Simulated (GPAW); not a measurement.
# TePd (P-6m2) in GPAW: convergence with smearing width (eV)

Aim: find how far smearing width (eV) must go before the results for TePd settle, at PBE. This setting moves, with any that are tied to it; all else stays.

All numbers are computed with GPAW 26.7.0; they aren't measurements. Logs are shortened: lines on timing, memory, paths and dates and some standing lists are left out, and cuts for length are marked. The log counts tension as positive stress, the text compression.

## (1) Starting point

It takes space group P-6m2 (No. 187, hexagonal). Conventional cell: a = 4.035 Å, b = 4.035 Å, c = 3.938 Å, α = 90.00°, β = 90.00°, γ = 120.00°. Pd (site symmetry -6m2) is surrounded by 6 Te at 3.05 Å. Around Te (site symmetry -6m2) lie 6 Pd at 3.05 Å.

Measurements of this composition are mostly on another form, of space group No. 194.

## (2) With smearing width (eV) 0.5

Contents of run.py:

```python
from ase.dft.bandgap import bandgap
from ase.io import read, write
from ase.units import GPa
from gpaw import GPAW, PW

atoms = read('TePd.xyz')

calc = GPAW(mode=PW(600),
            xc='PBE',
            kpts={'size': (6, 6, 5), 'gamma': True},
            occupations={'name': 'methfessel-paxton', 'width': 0.5, 'order': 1},
            nbands=22,
            convergence={'density': 1e-05, 'energy': 1e-05},
            maxiter=100,
            txt='gpaw.txt')
atoms.calc = calc
energy = atoms.get_potential_energy()
forces = atoms.get_forces()
stress = atoms.get_stress()
calc.write('gs.gpw')
write('result.traj', atoms)
print(f'Energy: {energy:.6f} eV')
print('Forces (eV/A):')
print(forces.round(4))
print('Stress (GPa):', (stress / GPa).round(3))
print('Fermi level:', round(calc.get_fermi_level(), 4), 'eV')
print(f'Gap: {bandgap(calc)[0]:.4f} eV, direct: {bandgap(calc, direct=True)[0]:.4f} eV')
```

Contents of TePd.xyz:

```xyz
2
Lattice="4.0347723379 0.0000000000 0.0000000000 -2.0173861689 3.4942153431 0.0000000000 0.0000000000 0.0000000000 3.9377379000" Properties=species:S:1:pos:R:3 pbc="T T T"
Pd     0.0000000000      0.0000000000      0.0000000000
Te     2.0173861692      1.1647384476      1.9688689500
```

Potentials or basis: GPAW PAW data sets (gpaw-data 1.2.1), pw.

Started as:

```
OMP_NUM_THREADS=1 python run.py
```

Wall time 27 s (1 thread of Arm Neoverse N1, shared host); peak memory 0.16 GiB.

What came out:

| Quantity | Value |
| --- | --- |
| Free energy | -6.8626 eV |
| Pressure | -11.3 GPa |
| Band gap on the k mesh | none (metal or under the smearing width) |

## (3) With smearing width (eV) 0.3

Edit run.py of step 2 so:

```diff
@@ -10,3 +10,3 @@
             kpts={'size': (6, 6, 5), 'gamma': True},
-            occupations={'name': 'methfessel-paxton', 'width': 0.5, 'order': 1},
+            occupations={'name': 'methfessel-paxton', 'width': 0.3, 'order': 1},
             nbands=22,
```

TePd.xyz is that of step 2.

Potentials or basis: GPAW PAW data sets (gpaw-data 1.2.1), pw.

Started as:

```
OMP_NUM_THREADS=1 python run.py
```

It took 27 s on 1 thread of Arm Neoverse N1, shared host; peak memory 0.16 GiB.

Results:

```yaml
Free_energy: -6.8590 eV
Pressure: -11.2 GPa
Band_gap_on_the_k_mesh: none (metal or under the smearing width)
```

## (4) With smearing width (eV) 0.2

Edit run.py of step 3 so:

```diff
@@ -10,3 +10,3 @@
             kpts={'size': (6, 6, 5), 'gamma': True},
-            occupations={'name': 'methfessel-paxton', 'width': 0.3, 'order': 1},
+            occupations={'name': 'methfessel-paxton', 'width': 0.2, 'order': 1},
             nbands=22,
```

TePd.xyz is that of step 3.

Started as:

```
OMP_NUM_THREADS=1 python run.py
```

Run time: 28 s. Hardware: 1 thread of Arm Neoverse N1, shared host; peak memory 0.16 GiB.

It converged, with:

* Free energy: -6.8550 eV
* Pressure: -11.2 GPa
* Band gap on the k mesh: none (metal or under the smearing width)

## (5) With smearing width (eV) 0.15

Edit run.py of step 4 so:

```diff
@@ -10,3 +10,3 @@
             kpts={'size': (6, 6, 5), 'gamma': True},
-            occupations={'name': 'methfessel-paxton', 'width': 0.2, 'order': 1},
+            occupations={'name': 'methfessel-paxton', 'width': 0.15, 'order': 1},
             nbands=22,
```

TePd.xyz is that of step 4.

Started as:

```
OMP_NUM_THREADS=1 python run.py
```

Run time: 27 s. Hardware: 1 thread of Arm Neoverse N1, shared host; peak memory 0.16 GiB.

It converged, with:

| Property | Result |
| --- | --- |
| Free energy | -6.8536 eV |
| Pressure | -11.1 GPa |
| Band gap on the k mesh | none (metal or under the smearing width) |

## (6) With smearing width (eV) 0.1

Edit run.py of step 5 so:

```diff
@@ -10,3 +10,3 @@
             kpts={'size': (6, 6, 5), 'gamma': True},
-            occupations={'name': 'methfessel-paxton', 'width': 0.15, 'order': 1},
+            occupations={'name': 'methfessel-paxton', 'width': 0.1, 'order': 1},
             nbands=22,
```

TePd.xyz is that of step 5.

Potentials or basis: GPAW PAW data sets (gpaw-data 1.2.1), pw.

Started as:

```
OMP_NUM_THREADS=1 python run.py
```

It took 27 s on 1 thread of Arm Neoverse N1, shared host; peak memory 0.16 GiB.

It converged, with:

- Free energy: -6.8534 eV
- Pressure: -11.1 GPa
- Band gap on the k mesh: none (metal or under the smearing width)

## (7) With smearing width (eV) 0.05

Edit run.py of step 6 so:

```diff
@@ -10,3 +10,3 @@
             kpts={'size': (6, 6, 5), 'gamma': True},
-            occupations={'name': 'methfessel-paxton', 'width': 0.1, 'order': 1},
+            occupations={'name': 'methfessel-paxton', 'width': 0.05, 'order': 1},
             nbands=22,
```

TePd.xyz is that of step 6.

Started as:

```
OMP_NUM_THREADS=1 python run.py
```

It took 28 s on 1 thread of Arm Neoverse N1, shared host; peak memory 0.16 GiB.

Results (log left out):

- Free energy: -6.8537 eV
- Pressure: -11.1 GPa
- Band gap on the k mesh: none (metal or under the smearing width)

## (8) With smearing width (eV) 0.025

Edit run.py of step 7 so:

```diff
@@ -10,3 +10,3 @@
             kpts={'size': (6, 6, 5), 'gamma': True},
-            occupations={'name': 'methfessel-paxton', 'width': 0.05, 'order': 1},
+            occupations={'name': 'methfessel-paxton', 'width': 0.025, 'order': 1},
             nbands=22,
```

TePd.xyz is that of step 7.

Started as:

```
OMP_NUM_THREADS=1 python run.py
```

Wall time 28 s (1 thread of Arm Neoverse N1, shared host); peak memory 0.16 GiB.

The run converged. Its results:

```
Free energy            : -6.8538 eV
Pressure               : -11.1 GPa
Band gap on the k mesh : none (metal or under the smearing width)
```

## (9) With smearing width (eV) 0.01

Edit run.py of step 8 so:

```diff
@@ -10,3 +10,3 @@
             kpts={'size': (6, 6, 5), 'gamma': True},
-            occupations={'name': 'methfessel-paxton', 'width': 0.025, 'order': 1},
+            occupations={'name': 'methfessel-paxton', 'width': 0.01, 'order': 1},
             nbands=22,
```

TePd.xyz is that of step 8.

Potentials or basis: GPAW PAW data sets (gpaw-data 1.2.1), pw.

Started as:

```
OMP_NUM_THREADS=1 python run.py
```

gpaw.txt:

```text
__  _  _
 | _ |_)|_||  |
 |__||  | ||/\| - 26.7.0

Input parameters:
  mode=PW(ecut=600.0),
  convergence={'density': 1e-05, 'energy': 1e-05},
  kpts=MonkhorstPack(size=(6, 6, 5), gamma=True),
  maxiter=100,
  nbands=22,
  occupations=Occupations(name='methfessel-paxton', width=0.01, order=1),
  xc=XC(name='PBE')

Diagonalizing LCAO Hamiltonian
Converting LCAO to pw mode

             Te

       Pd

Atoms  # Å, Bohr magnetons
|   | symbol |        x |        y |        z |    initial magnetic moments |
|---|--------|----------|----------|----------|-----------------------------|
| 0 |     Pd | 0.000000 | 0.000000 | 0.000000 | ( 0.0000,  0.0000,  0.0000) |
| 1 |     Te | 2.017386 | 1.164738 | 1.968869 | ( 0.0000,  0.0000,  0.0000) |

Unit cell  # Å
| periodic |         x |        y |        z |  lengths |     angles |
|----------|-----------|----------|----------|----------|------------|
|      yes |  4.034772 | 0.000000 | 0.000000 | 4.034772 |  90.000000 |
|      yes | -2.017386 | 3.494215 | 0.000000 | 4.034772 |  90.000000 |
|      yes |  0.000000 | 0.000000 | 3.937738 | 3.937738 | 120.000000 |

Number of symmetries: 12
Symmetry operations  # r_c * U_cc + t_c -> r_c
|    | kind |            matrix            |
|----|------|------------------------------|
|  0 |  σ   |  1, 1, 0,  0,-1, 0,  0, 0, 1 |
|  1 |  C2  |  1, 1, 0,  0,-1, 0,  0, 0,-1 |
|  2 |  E   |  1, 0, 0,  0, 1, 0,  0, 0, 1 |
|  3 |  σ   |  1, 0, 0,  0, 1, 0,  0, 0,-1 |
|  4 |  C3  |  0, 1, 0, -1,-1, 0,  0, 0, 1 |
|  5 |  S3  |  0, 1, 0, -1,-1, 0,  0, 0,-1 |
|  6 |  σ   |  0,-1, 0, -1, 0, 0,  0, 0, 1 |
|  7 |  C2  |  0,-1, 0, -1, 0, 0,  0, 0,-1 |
|  8 |  σ   | -1, 0, 0,  1, 1, 0,  0, 0, 1 |
|  9 |  C2  | -1, 0, 0,  1, 1, 0,  0, 0,-1 |
| 10 |  C3  | -1,-1, 0,  1, 0, 0,  0, 0, 1 |
| 11 |  S3  | -1,-1, 0,  1, 0, 0,  0, 0,-1 |

BZ-sampling:
  Number of BZ points: 180
  Number of IBZ points: 21

  Monkhorst-Pack size: [6, 6, 5]
  Monkhorst-Pack shift: [0.08333333333333333, 0.08333333333333333, 0.0]

K-points  # in reciprocal-cell coordinates
|     |                                coordinates |     weight |
|-----|--------------------------------------------|------------|
|   0 | (  0.00000000,   0.00000000,   0.00000000) | 0.00555556 |
|   1 | (  0.00000000,   0.00000000,   0.20000000) | 0.01111111 |
|   2 | (  0.00000000,   0.00000000,   0.40000000) | 0.01111111 |
|   3 | (  0.16666667,   0.00000000,   0.00000000) | 0.03333333 |
|   4 | (  0.16666667,   0.00000000,   0.20000000) | 0.06666667 |
|   5 | (  0.16666667,   0.00000000,   0.40000000) | 0.06666667 |
|   6 | (  0.33333333,  -0.16666667,   0.00000000) | 0.03333333 |
|   7 | (  0.33333333,  -0.16666667,   0.20000000) | 0.06666667 |
|   8 | (  0.33333333,  -0.16666667,   0.40000000) | 0.06666667 |
|   9 | (  0.33333333,   0.00000000,   0.00000000) | 0.03333333 |
| ... |                                            |            |
|  20 | (  0.50000000,   0.50000000,   0.40000000) | 0.03333333 |

Plane wave coefficients: 1864
Cutoff: 600.0 eV

Spin-components: 1 (collinear spins)
Bands:           22
Projectors:      11
Spin-degeneracy: 2
Datatype:        complex128

Parallelization:
  kpt:    1
  domain: 1
  band:   1

Density:
  Valence electrons: 22.0
  Components: 1
  Grid points: [24 24 24]
  Charge: 0.0  # |e|

Potential:
  Grid points: [24 24 24]

species:
  Pd:
    name:    Palladium
    Z:       46.0
    valence: 16
    core:    30
    charge:  0.0  # [|e|]
    compensation charges:
      type: gauss
      rc: 0.38  # [Å]
      lmax: 2
    cutoffs:
      filter: 2.38  # [Å]
      core: 2.28  # [Å]
    projectors
    | kind |    occ | energy [eV] | rcut [Å] |
    |------|--------|-------------|----------|
    |   5s |  0.000 |      -3.315 |    1.228 |
    |   4p |  6.000 |     -51.209 |    1.360 |
    |   5p |  0.000 |      -0.314 |    1.360 |
    |   4d | 10.000 |      -4.047 |    1.228 |
    |    s |        |      23.896 |    1.228 |
    |    d |        |      23.165 |    1.228 |

    Using partial waves for Pd as LCAO basis

  Te:
    name:    Tellurium
    Z:       52.0
    valence: 6
    core:    46
    charge:  0.0  # [|e|]
    compensation charges:
      type: gauss
      rc: 0.36  # [Å]
      lmax: 2
    cutoffs:
      filter: 2.09  # [Å]
      core: 3.17  # [Å]
    projectors
    | kind |    occ | energy [eV] | rcut [Å] |
    |------|--------|-------------|----------|
    |   5s |  2.000 |     -15.089 |    1.180 |
    |   5p |  4.000 |      -5.955 |    1.196 |
    |    s |        |      12.123 |    1.180 |
    |    p |        |      21.256 |    1.196 |
    |    d |        |       0.000 |    1.238 |

    Using partial waves for Te as LCAO basis

Reference energy: -322018.174152  # eV

eigensolver:
  PPCG
  Converge bands: occupied
  niter=2

density mixing:
  MSR1-Mixer
  Pratt-step length: 0.05
  Maximum mixing coefficient: 0.75
  Old densities: 10
  SVD Regularization: 0.005
  Good broyden scale: 1.0
  Trust region scale: 1.0
  Backstep threshold: 4.0
  History deletion threshold: 6.0
  Fourier metric: weight=20.0, sigma=0.015

occupation numbers:
  Methfessel-Paxton:
    width: 0.0100  # eV
    order: 1

poisson solver:
  ecut: 4800.0  # eV

xc functional:
  name: PBE with 2 nearest neighbor stencil

convergence criteria:
- Maximum integral of absolute [dens]ity change: 1e-05 electrons / valence electron
- Maximum [total energy] change in last 3 cyles: 1e-05 eV / valence electron
- Maximum integral of absolute [eigenst]ate change: 4e-08 eV^2 / valence electron
maximum number of iterations: 100

SCF iterations
|iter     | |      energy | eigst |  dens |
|---------|-|-------------|-------|-------|
|iter:   1| |   -8.527291 | -0.01 |       |
|iter:   2| |   -7.708660 | -1.75 | -0.91 |
|iter:   3| |   -6.883603 | -1.12 | -1.05 |
|iter:   4| |   -6.866266 | -2.75 | -1.57 |
|iter:   5| |   -6.854089 | -2.74 | -1.74 |
|iter:   6| |   -6.853781 | -4.21 | -2.50 |
|iter:   7| |   -6.853782 | -4.81 | -2.84 |
|iter:   8| |   -6.853784c| -6.32 | -3.56 |
|iter:   9| |   -6.853784c| -7.44c| -4.28 |
|iter:  10| |   -6.853784c| -8.19c| -5.05c|

Converged in 10 steps
Energy contributions relative to reference atoms: (reference = -322018.174152)

Energy contributions:
  Kinetic:         -13.073872
  Coulomb:           6.368552
  Zero:             -0.097838
  External:          0.000000
  Xc:               -0.050600
  Entropy:          -0.000039
  Spinorbit:         0.000000
  ----------------------------
  Free energy:      -6.853797
  Extrapolated:     -6.853784

dipole moment: (-3.395898, -11.633370, -11.489614)  # |e|*Ang

Fermi level: 5.254
Eigenvalues  # (at kpt = [0.000, 0.000, 0.000])
| band index |      eig [eV] | occ [0-2] |
|------------|---------------|-----------|
|          0 |       -44.271 |     2.000 |
|        ... |               |           |
|          2 |       -44.167 |     2.000 |
|          3 |        -6.522 |     2.000 |
|          4 |         2.708 |     2.000 |
|          5 |         2.708 |     2.000 |
|          6 |         2.815 |     2.000 |
|          7 |         3.434 |     2.000 |
[... 8 lines left out ...]
|         16 |        15.232 |     0.000 |
|         17 |        17.033 |     0.000 |
|        ... |               |           |
|         21 |        19.849 |     0.000 |

No gap
No difference between direct/indirect transitions

Forces  # eV/Ang
|       x |       y |       z |
|---------|---------|---------|
| 0.00000 | 0.00000 | 0.00000 |  # Pd   0
| 0.00000 | 0.00000 | 0.00000 |  # Te   1

Stress tensor  # eV/Ang^3
|         x |         y |        z |
|-----------|-----------|----------|
|  0.059785 | -0.000000 | 0.000000 |
| -0.000000 |  0.059785 | 0.000000 |
|  0.000000 |  0.000000 | 0.088122 |

# Writing to gs.gpw (mode='')
```

Run time: 28 s. Hardware: 1 thread of Arm Neoverse N1, shared host; peak memory 0.16 GiB.

What came out:

- Free energy: -6.8538 eV
- Pressure: -11.1 GPa
- Band gap on the k mesh: none (metal or under the smearing width)

## (10) The series at a glance

```csv
smearing width (eV),"energy less the tightest run, at zero smearing (meV/atom)",pressure (GPa),SCF cycles,CPU time (s),peak memory (GiB)
0.5,-4.63,-11.27,10,27,0.16
0.3,-0.73,-11.18,10,27,0.16
0.2,0.63,-11.15,10,28,0.16
0.15,0.49,-11.14,10,27,0.16
0.1,0.07,-11.13,10,27,0.16
0.05,0.02,-11.09,10,28,0.16
0.025,-0.03,-11.09,10,28,0.16
0.01,0.00,-11.09,10,28,0.16
```

Against the tightest run, the energy stays within 1 meV/atom from 0.3 on; the pressure stays within 0.1 GPa from 0.3 on. Narrower smearing needs a denser k mesh, so at a fixed mesh the narrowest width isn't the most accurate. The tightest run that finished is the yardstick and may itself not be fully converged.

Caveats: this smearing can pin the Fermi level at a band edge.
